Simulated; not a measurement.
**Settings compared: CsHgCl3**

The input file (plane waves):

```yaml
crystal:
  lattice:
    - [5.38898126, 0.06792406, 0.01307996]
    - [0.06792406, 5.42913268, 0.00582979]
    - [0.01307996, 0.00582979, 5.32354538]
  atoms:
    - { symbol: Cs, position: [0.01554, 0.96656, 0.945271] }
    - { symbol: Hg, position: [0.508615, 0.518319, 0.521823] }
    - { symbol: Cl, position: [0.009624, 0.492238, 0.5051] }
    - { symbol: Cl, position: [0.508521, 0.983678, 0.476183] }
    - { symbol: Cl, position: [0.511873, 0.527832, 0.983931] }
kpoints:
  mp_grid: { grid: [4, 4, 4], shift: [0.0, 0.5, 0.0] }
magnetization:
  spin_polarized: false
scf:
  occupations: { method: fermi_dirac }
hamiltonian:
  pseudopotentials: { kind: paw }
  xc: r2scan
basis:
  ecutwfc: 500
output:
  forces: true
  stress: true
  eigenvalues: true
```

Run with:

```bash
dft run input.yaml --threads 1 --pin off --max-ram 2560MiB --backend cpu --events-out ev --progress --plain --runs-dir out
```

Origin of the cell: a known structure type with other elements, at an estimated volume, so it need not be a known compound.

The smearing width isn't typed, so it takes its default of 0.1 eV.

Output of this run (shortened):

```
Pseudopotentials: kind: paw
Pseudopotential: Cs, paw, valence charge 9, recommended cutoff 500 eV (meta_gga), Cs.paw
Pseudopotential: Hg, paw, valence charge 20, recommended cutoff 500 eV (meta_gga), Hg.paw
Pseudopotential: Cl, paw, valence charge 7, recommended cutoff 500 eV (meta_gga), Cl.paw
Functional definition: r2SCAN
  exchange = r2scan_x(k0 = k0, k1 = k1, a1 = a1)
  correlation = r2scan_c
Crystal: 5 atoms, lattice volume = 155.728 Å³
Basis set: ecut = 500 eV, 3943 PW (Γ), exchange–correlation on 160×160×160 points (64 copies of the dense FFT grid, shifted against one another)
Bands: 30, of which v1, the nominal top of the filled ones, is band 25 counted from 1 (24 counted from 0)
Symmetry: 1 space group operations
[… 11 lines left out …]
Initial density: superposition of atomic densities (neutral atoms: chi_scale 0, normalization atom), corrected by the library's trained network
Functional: x = r2scan, c = r2scan; τ floored in thin density (d = 2e-4 eV/Å³)
SCF iter   1: F=—  HF=-22771.206049 eV  Δρ=5.80e-3  dr2=3.01e-2  dr2_τ=4.30e-2
SCF iter   2: F=—  HF=-22771.231824 eV  Δρ=2.97e-3  dr2=6.88e-3  dr2_τ=1.10e-3  defer=16
SCF iter   3: F=—  HF=-22771.231947 eV  Δρ=6.14e-4  dr2=4.59e-4  dr2_τ=6.06e-5  defer=16
SCF iter   4: F=—  HF=-22771.232030 eV  Δρ=1.18e-4  dr2=2.20e-5  dr2_τ=2.54e-6  defer=16
SCF iter   5: F=—  HF=-22771.232048 eV  Δρ=3.40e-5  dr2=2.49e-6  dr2_τ=3.26e-7  defer=16
SCF iter   6: F=—  HF=-22771.232048 eV  Δρ=6.43e-6  dr2=1.75e-7  dr2_τ=8.64e-9  defer=16
SCF iter   7: F=-22771.232048 eV  HF=-22771.232048 eV  Δρ=2.45e-6  dr2=1.45e-8  dr2_τ=1.30e-9
SCF 1 converged in 7 iterations: F = -22771.232048 eV  dr2 = 1.45e-8
SCF converged after 7 iterations
Free energy (F): -22771.232048 eV
Harris-Foulkes:  -22771.232048 eV  (|F-HF|=9.60e-10)
Internal energy: -22771.227359 eV  (E = F + TS)
E sigma→0 (E₀):  -22771.229704 eV
Entropy (-TS):   -0.004689 eV (-0.938 meV/atom)
Fermi energy:    3.771102 eV
--- Per-component energies (eV) ---
  E_band       = -696.685370
  E_kinetic    = 1226.195750
  E_local      = -5263.902211  (includes V_loc(G=0)·N_el)
  E_nonlocal   = 191.707373
  E_hartree    = 2197.999779
  E_xc         = -681.544418
  E_vxc        = -828.812806  (∫ρ·V_xc dr)
  E_paw        = -17064.652347  (= ΣΔE_a)
  E_vpaw       = -465.353933  (= ΣTr[D̂ρ^β])
  E_aug_tail   = 0.000500  (compensation charges beyond the density's cutoff)
  E_vtau       = 47.475669  (kinetic-family band-sum trace: ∫τ·v_τ [+ j·A + Jᵃ·Aᵃ] dr)
  E_ewald      = -3376.523516
  E_core_change = -0.508269  (= ΣΔE_core)
  E_smearing   = -0.004689  (= −TS)
  Σ components = -22771.232048   (vs F -22771.232048, Δ=0.00e0)
--- Forces (eV/Å), atoms counted from 1 ---
  atom   1  Cs    -0.061946     0.197221     0.213948
  atom   2  Hg    -0.016087    -0.465510    -0.729065
  atom   3  Cl     0.033844    -0.152050    -0.206927
  atom   4  Cl     0.015340     0.678175    -0.123675
  atom   5  Cl     0.028846    -0.257801     0.845780
  max |Σ_I F_I| component: 6.08e-5 eV/Å
--- Stress (GPa, compression-positive) ---
       -0.511987      -0.298684      -0.067504
       -0.298684       0.155230      -0.007435
       -0.067504      -0.007435       1.107428
  P = ⅓ Tr σ = 0.2502 GPa (2.502 kbar)
```

The same input was run again with these changes:

1. `scf.occupations.method` fermi_dirac → tetrahedron; `scf.mixing.algorithm` default → msr1; `scf.mixing.beta` default → 0.5; `scf.mixing.ndim` default → 4
2. `hamiltonian.xc` r2scan → pbesol; `basis.ecutwfc` 500 → "800 eV"
3. `scf.convergence.dr2_threshold` default → 1.0e-08
4. `scf.algorithm` default → direct_min; `scf.convergence.dr2_threshold` default → 1.0e-09

```csv
run,end,SCF iterations,P (GPa),max force component (eV/Å),moment (μB),ΔE(σ→0) (meV/atom)
base,converged,7,0.25,0.846,–,0
1,converged,7,0.25,0.841,–,-0.23
2,converged,7,-0.71,0.759,–,–
3,converged,8,0.25,0.846,–,0.00
4,converged,8,0.25,0.846,–,0.00
```

Energies are compared only where functional, datasets, charge and starting cell are the same.

Caveats of the base run: no spin-orbit coupling, though heavy elements are present.

Run 1: forces and stress under tetrahedra may miss the slope of the energy.

Time of the base run: 30 s on 1 thread of Arm Neoverse V2 (shared host), peak memory 0.65 GiB, from the program's own first density.
